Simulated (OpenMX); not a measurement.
**ZrAs: single point with PBE**

ZrAs:

```
Zr As
1.0
     2.94855    0.00000    0.00000
    -1.47428    2.55352    0.00000
     0.00000    0.00000    5.81008
Zr As
1 1
Direct
  0.00000 0.00000 0.38863
  0.00000 0.00000 0.98608
```

The cell was built by a generator and needn't be a form met in nature.

```yaml
Program: OpenMX 3.8.5
Task: single point
Functional: PBE
Potentials_or_basis: OpenMX 2013 PBE set, Zr7.0-s3p2d2, As7.0-s3p2d2, grid cutoff 500 Ry
k_mesh: 7 × 7 × 5
Occupations: fermi-dirac, width 0.05 eV
Spin: no spin polarisation
```

```yaml
Pressure: 17.7 GPa
Largest_force: 5.279 eV/Å
Band_gap_on_the_k_mesh: none (metal or under the smearing width)
Mulliken_charges: Zr +0.24; As -0.24 e
```

Forces on the atoms (eV/Å):
```
Zr   0.000  0.000  5.249
As   0.000  0.000 -5.279
```

Levels at points of the mesh, in eV from the Fermi level:
```tsv
k point	band 11	band 12	band 13	band 14	band 15	band 16
(0.00, 0.00, 0.00)	-3.90	-3.48	0.51	1.37	1.38	3.62
```

Wall time 81 s on 1 thread of Arm Neoverse V1, on a shared host, peak memory 0.87 GiB.

Caveat: Mulliken charges move with the basis; this functional lacks dispersion, which binds the layers, so the pressure and a relaxed spacing across them are unreliable; the basis of atomic orbitals isn't converged, which shifts pressures, moduli and gaps; forces of over 1 eV/Å show positions far from the minimum, so gaps and moduli don't describe the material at rest.
